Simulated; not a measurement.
**Energy ranking of RbZr₂Si₃ structures**

The calculation used DFT PBE, scalar-relativistic, plane waves, PAW. All cells share a 420 eV cutoff and Γ-centred k meshes spaced at most about 0.3 Å⁻¹ (about 0.25 or finer for metals, 2π included). No spin polarisation.

Formation energies are uncorrected and refer to the elements' standard structures at the same level.

These are static total energies at zero pressure. Only the structures computed here compete, so a lower one can exist.

Invented guesses were relaxed alike, and ends that match in structure were merged. ΔE counts from the first row. Coordination counts Si atoms around Rb and Zr (those within 1.25 times the shortest such distance or 1.15 times the sum of covalent radii; a plus sign parts nearer from farther groups; a slash parts the counts of unlike sites).

```
#           reached from  type and space group  atoms  Å³/atom      coordination  ΔE (meV/atom)  gap on mesh (eV)
1     Ca2ZnGa3 type (Cm)            Cm (No. 8)      6     26.1      Rb 6, Zr 6/8              0              0.00
2   Ho2Si3Pd type (Pmm2)         Pmm2 (No. 25)      6     24.6    Rb 3, Zr 6/8+2             18              0.00
3  TmCo3B2 type (P6/mmm)      P6/mmm (No. 191)      6     23.2       Rb 12, Zr 6             36              0.00
4   Ti2AlSi3 type (Amm2)         Amm2 (No. 38)      6     24.8  Rb 4+2, Zr 6/6+2             78              0.00
5   MnAl2Cr3 type (P4mm)         P4mm (No. 99)      6     25.5        Rb 5, Zr 5            106              0.00
```

The lowest: Space group Cm (No. 8), monoclinic, a = 9.517 Å, b = 3.752 Å, c = 9.572 Å, β = 113.6°. Rb has 6 Si at 3.64–3.84 Å, 2 Rb at 3.75 Å and 5 Zr at 4.25–4.35 Å; Zr on its first site has 5 Si at 2.72–2.79 Å, 1 Si at 2.96 Å, 3 Zr at 3.28–3.29 Å, 2 Zr at 3.75 Å and 3 Rb at 4.25–4.35 Å; Zr on its second site is surrounded by 7 Si at 2.72–2.90 Å, 1 Si at 3.10 Å, 3 Zr at 3.28–3.29 Å, 2 Zr at 3.75 Å and 2 Rb at 4.25 Å; Si on its first site is surrounded by 2 Si at 2.38 Å, 4 Zr at 2.90–3.10 Å, 3 Rb at 3.64–3.84 Å and 2 Si at 3.75 Å; Si on its second site is surrounded by 1 Si at 2.41 Å, 5 Zr at 2.72–2.85 Å and 2 Rb at 3.65 Å; 1 more site not described. Its energy over the elements is −0.29 eV/atom. It lies below the elements, which doesn't yet make it stable against other compounds or structures. An observed structure of this formula, if there is one, may be missing.

Space group Cm (No. 8). a = 9.517 Å, b = 3.752 Å, c = 9.572 Å, α = 90.00°, β = 113.59°, γ = 90.00°
| atom | site | symmetry | x | y | z |
| --- | --- | --- | --- | --- | --- |
| Rb | 2a | m | 0.1878 | 0.0000 | 0.5653 |
| Zr | 2a | m | 0.1194 | 0.5000 | 0.9430 |
| Zr | 2a | m | 0.9122 | 0.5000 | 0.1471 |
| Si | 2a | m | 0.7676 | 0.0000 | 0.2797 |
| Si | 2a | m | 0.3929 | 0.5000 | 0.9155 |
| Si | 2a | m | 0.6202 | 0.5000 | 0.1494 |

The second: Space group Pmm2 (No. 25), orthorhombic, a = 3.617 Å, b = 3.866 Å, c = 10.565 Å. Around Rb lie 3 Si at 3.44–3.51 Å, 2 Rb at 3.62 Å, 2 Rb at 3.87 Å and 4 Zr at 4.32 Å; Zr on its first site is surrounded by 8 Si at 2.85–2.93 Å, 2 Si at 3.47 Å and 2 Zr at 3.48 Å; Zr on its second site has 6 Si at 2.65–2.71 Å, 4 Zr at 3.48–3.62 Å, 2 Zr at 3.87 Å and 4 Rb at 4.32 Å; Si on its first site is surrounded by 1 Si at 2.32 Å, 2 Si at 2.56 Å and 6 Zr at 2.71–2.85 Å; 2 more sites not described. Counting Si atoms around Rb and Zr, the first has Rb 6, Zr 6/8 and the second has Rb 3, Zr 6/8+2. The first holds Si–Si chains (shortest 2.38 Å); the second holds Si–Si pairs (shortest 2.32 Å). Cells relaxed within their symmetry can be saddle points.

```
Rb Zr Si
1.0
     3.61699    0.00000    0.00000
     0.00000    3.86624    0.00000
     0.00000    0.00000   10.56473
Rb Zr Si
1 2 3
Direct
  0.00000 0.50000 0.66447
  0.00000 0.00000 0.05973
  0.50000 0.00000 0.34090
  0.50000 0.50000 0.16089
  0.50000 0.50000 0.94151
  0.00000 0.50000 0.33250
```

Some candidate types were left out of the draw beforehand, so a known form may be missing.
